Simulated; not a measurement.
**GeBr2 (P2_1/m) at 2 levels of theory**

One geometry, relaxed with PBE; plane waves with PAW potentials, scalar-relativistic. No spin polarisation. Gaps are the least over mesh and band path; pressure is positive in compression, and isn't given for hybrids.

```cif
data_structure
_symmetry_space_group_name_H-M 'P2_1/m'
_symmetry_Int_Tables_number 11
_cell_length_a 7.1953
_cell_length_b 4.0634
_cell_length_c 7.4397
_cell_angle_alpha 90.000
_cell_angle_beta 101.816
_cell_angle_gamma 90.000
_cell_volume 212.91
loop_
_atom_site_label
_atom_site_type_symbol
_atom_site_symmetry_multiplicity
_atom_site_Wyckoff_symbol
_atom_site_fract_x
_atom_site_fract_y
_atom_site_fract_z
_atom_site_occupancy
Ge1 Ge 2 e 0.25535 0.25000 0.98446 1
Br1 Br 2 e 0.51784 0.25000 0.77958 1
Br2 Br 2 e 0.94453 0.25000 0.22208 1
```

```json
{"level": "PBE", "cutoff (eV)": "420", "k mesh": "4×8×4", "gap (eV)": "2.26", "pressure (GPa)": "0.0"}
```

What comes out on the same cell with HSE06?

| level | cutoff (eV) | k mesh | gap (eV) | pressure (GPa) |
| --- | --- | --- | --- | --- |
| HSE06 | 420 | 4×4×4 | 3.08 | - |

The cell holds layers, chains or molecules and no dispersion correction was added, so their binding is poorly described.

The cell was found from a structure generator's guess, not taken from experiment.

Wall times with 6 atoms in the input, where recorded: PBE cell relaxation, 14 s; PBE single point, 41 s; HSE06 single point, 10 min. They ran on 4 threads of Arm Neoverse V2. Launch command: `dft run input.yaml --threads 4 --pin off --max-ram 8192MiB --backend cpu --events-out ev --progress --plain --runs-dir out`. Each time covers all that its run computed. The hosts were shared with other jobs. The program was a development build.
